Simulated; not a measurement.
Computed with DFT PBE, scalar-relativistic, plane waves, PAW. All cells share a 420 eV cutoff and Γ-centred k meshes spaced at most about 0.3 Å⁻¹ (about 0.25 or finer for metals, 2π included). No spin polarisation.

Each guess is relaxed in cell and atoms at zero pressure, on a coarse mesh first where it starts far from rest and then on a converged one. The steps can't lower the symmetry of the start, but it can rise. Energies are static (0 K, no zero-point motion).

Two unrelaxed guesses for YbNb2W3:

A.

```xyz
6
Lattice="2.7464 -4.6123 0.0000 2.7464 4.6123 0.0000 0.0000 0.0000 4.2614" Properties=species:S:1:pos:R:3 pbc="T T T"
Yb    0.0000    0.0000    0.0000
Nb    1.3732   -2.3061    2.1307
Nb    1.3732    2.3061    2.1307
W     2.7464   -1.4860    0.0000
W     2.7464    1.4860    0.0000
W     2.7464    0.0000    2.1307
```

B.

```xyz
6
Lattice="5.8816 0.0000 0.0000 -2.9408 5.0936 0.0000 0.0000 0.0000 3.4481" Properties=species:S:1:pos:R:3 pbc="T T T"
Yb    0.0000    0.0000    1.7241
Nb    2.9408    1.6979    1.7241
Nb    0.0000    3.3958    1.7241
W    -1.4704    2.5468    0.0000
W     1.4704    2.5468    0.0000
W     2.9408    0.0000    0.0000
```

Task: Do they relax into the same structure? If not, which is lower?

Result: No. A ends lower, by 16 meV/atom. A: Cmmm at 18.0 Å³/atom → Cmmm at 20.2 Å³/atom; B: P6/mmm at 17.2 Å³/atom → P6/mmm at 20.1 Å³/atom. Counting all near atoms (those within 1.25 times the shortest distance at each site; a plus sign parts nearer from farther groups; a slash parts the counts of unlike sites), the end of A has Yb 18, Nb 8, W 8/6+6 and the end of B has Yb 6+12, Nb 6+6, W 8. End of A. Conventional cell: a = 5.732 Å, b = 9.664 Å, c = 4.371 Å. Yb is surrounded by 6 W at 3.27 Å, 8 Nb at 3.56 Å and 4 W at 3.60 Å; Nb is surrounded by 6 W at 2.75–2.81 Å, 2 Nb at 2.87 Å and 4 Yb at 3.56 Å; W on a site of symmetry m2m has 2 W at 2.69 Å, 4 Nb at 2.75 Å, 1 W at 3.13 Å, 3 Yb at 3.27 Å and 2 W at 3.33 Å; 1 more site not described. End of B. Conventional cell: a = 5.596 Å, c = 4.448 Å. Around Yb lie 6 Nb at 3.23 Å and 12 W at 3.57 Å; around Nb lie 6 W at 2.75 Å, 3 Nb at 3.23 Å and 3 Yb at 3.23 Å; W is surrounded by 4 Nb at 2.75 Å, 4 W at 2.80 Å and 4 Yb at 3.57 Å.

Ends held by symmetry can be saddle points. Even the lowest of the cells shown lies +0.38 eV/atom against the elements. The k mesh leaves some 4 meV/atom of noise in the energy of each metallic cell. These runs have no spin–orbit coupling, which can matter for W. The 4f shell of Yb is treated without a Hubbard U.

Some structure types and database cells were kept out of the candidates from the start, so a known form may be missing.
